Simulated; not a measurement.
## Strain and the gap of Na3Sb (BiF3 type)

Na3Sb (BiF3 type), relaxed with r2SCAN in a PAW code. The symmetry is Fm-3m (No. 225, cubic); a = 7.462 Å in the conventional setting, 25.97 Å³ an atom. Na is surrounded by 4 Na at 3.23 Å and 4 Sb at 3.23 Å; Na is surrounded by 8 Na at 3.23 Å and 6 Sb at 3.73 Å; Sb is surrounded by 14 Na at 3.23–3.73 Å.

The axes x, y and z are those of this cell:
```
CELL_PARAMETERS angstrom
0.00000 3.73085 3.73085
3.73085 0.00000 3.73085
3.73085 3.73085 0.00000
ATOMIC_POSITIONS crystal
Na 0.25000 0.25000 0.25000
Na 0.75000 0.75000 0.75000
Na 0.50000 0.50000 0.50000
Sb 0.00000 0.00000 0.00000
```

Unstrained: PBE gives a direct gap of 0.496 eV at Γ. r2SCAN gives a direct gap of 1.142 eV at Γ. With HSE06 the gap is 1.093 eV and direct, at Γ. Meshes: PBE 6×6×6, r2SCAN 6×6×6, HSE06 4×4×4. Strains are changes of length per length. After each strain the atoms were relaxed again with r2SCAN within the symmetry that the strain leaves, so tilts or polar shifts that break it weren't tested; points keep the names that they have in the unstrained zone. The cell comes from a prototype generator: it can be a known phase or a hypothetical one. Spin polarisation is off.

Changes of the least gap in eV (an overlap counts as a negative gap):

| strain | volume change (%) | space group | PBE | r2SCAN | HSE06 | energy rise, r2SCAN (meV/atom) |
| --- | --- | --- | --- | --- | --- | --- |
| epitaxial +0.82 % in the xy plane, free normal strain -1.15 % | +0.5 | I4/mmm | -0.018 | -0.020 | -0.022 | 0.2 |
| uniaxial +1.48 % along x | +1.5 | I4/mmm | -0.054 | -0.061 | -0.063 | 0.5 |

Epitaxial +0.82 % in the xy plane, free normal strain -1.15 %. HSE06: the gap goes from 1.093 to 1.071 eV (-0.022 eV). Stress change with r2SCAN, compression positive: xx -0.16, yy -0.16, zz -0.01 GPa.

Uniaxial +1.48 % along x, other directions held. HSE06: the gap goes from 1.093 to 1.030 eV (-0.063 eV). Stress change with r2SCAN, compression positive: xx -0.41, yy -0.30, zz -0.30 GPa.

Spin-orbit coupling is left out, which matters wherever the heavy atoms make up the band edges.

The meshes of the hybrids are coarse, so their gaps aren't converged to the digits shown.

Wall times with 4 atoms in the input: PBE single point (3 runs), 2.4 to 4.2 s each; r2SCAN single point (3 runs), 5.5 to 8.3 s each; HSE06 single point (3 runs), 70 to 93 s each. They ran on 4 threads of AMD EPYC (Zen 3), where recorded. Launch command of the longest: `dft run input.yaml --threads 4 --pin off --max-ram 3686MiB --backend cpu --events-out ev --progress --plain --runs-dir out`. Each time covers all that its run computed. Some hosts were shared, and the program was a development build.
